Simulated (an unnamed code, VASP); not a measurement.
**AlCo3: VASP beside the unnamed code**

Contents of INCAR:

```
ALGO = Normal
EDIFF = 1E-7
ENCUT = 520
GGA = PE
ISIF = 2
ISMEAR = 0
ISPIN = 2
LASPH = True
LCHARG = False
LMAXMIX = 4
LORBIT = 11
LREAL = False
LWAVE = False
MAGMOM = 0 3 3 3
NBANDS = 27
NELM = 150
PREC = Accurate
SIGMA = 0.1
```

KPOINTS

```
k-points
0
Gamma
  6 6 6
```

The input POSCAR:

```
AlCo3
1.0
   -2.3719559200      2.3719559200      2.3719559200
    2.3719559200     -2.3719559200      2.3719559200
    2.3719559200      2.3719559200     -2.3719559200
Al Co
1 3
Direct
    0.0000000000      0.0000000000      0.0000000000
    0.0000000000      0.5000000000      0.5000000000
    0.5000000000      0.0000000000      0.5000000000
    0.5000000000      0.5000000000      0.0000000000
```

Input for the unnamed code:

```yaml
crystal:
  lattice:
    - [-2.37195592, 2.37195592, 2.37195592]
    - [2.37195592, -2.37195592, 2.37195592]
    - [2.37195592, 2.37195592, -2.37195592]
  atoms:
    - { symbol: Al, position: [0.0, 0.0, 0.0] }
    - { symbol: Co, position: [0.0, 0.5, 0.5], spin: 3.0 }
    - { symbol: Co, position: [0.5, 0.0, 0.5], spin: 3.0 }
    - { symbol: Co, position: [0.5, 0.5, 0.0], spin: 3.0 }
basis:
  ecutwfc: 420
kpoints:
  mp_grid: { grid: [6, 6, 6] }
hamiltonian:
  xc: pbe
scf:
  occupations: { method: gaussian, width: 0.1 }
  lower_state_search: "off"
output:
  forces: true
  stress: true
  eigenvalues: true
  populations: true
magnetization:
  spin_polarized: true
```

Alike in both runs: task single point; functional PBE; k mesh 6 × 6 × 6; occupations gaussian, width 0.1 eV; collinear spin.

|  | VASP | unnamed code |
| --- | --- | --- |
| version | VASP 6.6.1 | unnamed code |
| potentials or method | VASP PAW PBE potentials, release 64 (Al, Co) | scalar-relativistic, plane waves, PAW |
| plane-wave cutoff (eV) | 520 | 420 |
| valence electrons in the cell | 30 | 54 |

The unnamed code gave:

| Property | Result |
| --- | --- |
| gap on the k mesh at the Fermi level (eV) | none |
| pressure (GPa) | -0.5 |
| net moment per atom (μB) | 1.08 |
| size of the moment on the site where the two differ most (μB) | 1.48 |

Question: Which values does VASP return?

Answer: gap on the k mesh at the Fermi level (eV): none; pressure (GPa): -0.8; net moment per atom (μB): 1.07; size of the moment on the site where the two differ most (μB): 1.46.

Site moments also hang on the region over which each program counts them. A gap of «none» marks a metal or a gap that the smearing closes. With one functional, cell and mesh, what is left measures potentials, basis and numerics. The two sets of potentials don't hold the same shells in valence.

How long it took:

|  | VASP | unnamed code |
| --- | --- | --- |
| wall time | not given | 5.7 s |
| run on | 1 core | 1 thread |
| processor | Intel Xeon 6975P-C | Arm Neoverse V1 |
| launch command | `mpirun -np 1 vasp_std > vasp.out` | `dft run input.yaml --threads 1 --pin off --max-ram 2560MiB --backend cpu --events-out ev --progress --plain --runs-dir out` |

Each run was timed once on a host shared with other jobs, which can slow it. A run may also have computed things that aren't shown. The unnamed code was a development build. These times show the scale of the cost.
